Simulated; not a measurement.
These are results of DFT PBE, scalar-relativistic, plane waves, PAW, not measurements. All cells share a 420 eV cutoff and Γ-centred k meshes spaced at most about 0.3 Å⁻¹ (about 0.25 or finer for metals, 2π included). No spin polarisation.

Each guess is relaxed in cell and atoms at zero pressure, on a coarse mesh first where it starts far from rest and then on a converged one. The steps can't lower the symmetry of the start, but it can rise. Energies are static (0 K, no zero-point motion).

Two unrelaxed guesses for Ta3N:

A.

Space group R-3m:H (No. 166). a = 4.324 Å, b = 4.324 Å, c = 12.940 Å, α = 90.00°, β = 90.00°, γ = 120.00°
```json
{"atom": "Ta", "site": "6c", "symmetry": "3m", "x": "0.0000", "y": "0.0000", "z": "0.7020"}
{"atom": "Ta", "site": "3b", "symmetry": "-3m", "x": "0.6667", "y": "0.3333", "z": "0.8333"}
{"atom": "N", "site": "3a", "symmetry": "-3m", "x": "0.0000", "y": "0.0000", "z": "0.0000"}
```

B.

Space group P-62m (No. 189). a = 4.395 Å, b = 4.395 Å, c = 4.454 Å, α = 90.00°, β = 90.00°, γ = 120.00°
```csv
atom,site,symmetry,x,y,z
Ta,3g,m2m,0.6309,0.0000,0.5000
N,1b,-62m,0.0000,0.0000,0.5000
```

Problem. Where do they end, and which end is lower?

Solution. A ends lower, by 0.92 eV/atom. A: R-3m at 17.5 Å³/atom → R-3m at 15.0 Å³/atom; B: P-62m at 18.6 Å³/atom → P-62m at 17.8 Å³/atom. Counting Ta atoms around N (those within 1.25 times the shortest such distance or 1.15 times the sum of covalent radii), the end of A has N 6 and the end of B has N 3. End of A. Conventional cell: a = 3.079 Å, c = 21.925 Å. Around Ta on a site of symmetry 3m lie 3 N at 2.18 Å and 12 Ta at 2.98–3.09 Å; around Ta on a site of symmetry -3m lie 12 Ta at 2.98–3.08 Å; N is surrounded by 6 Ta at 2.18 Å. End of B. Conventional cell: a = 5.365 Å, c = 2.851 Å. Ta is surrounded by 1 N at 1.93 Å, 6 Ta at 2.85–2.98 Å and 2 Ta at 3.34 Å; around N lie 3 Ta at 1.93 Å.

Ends held by symmetry can be saddle points. Spin–orbit coupling, which can matter for Ta, is left out.
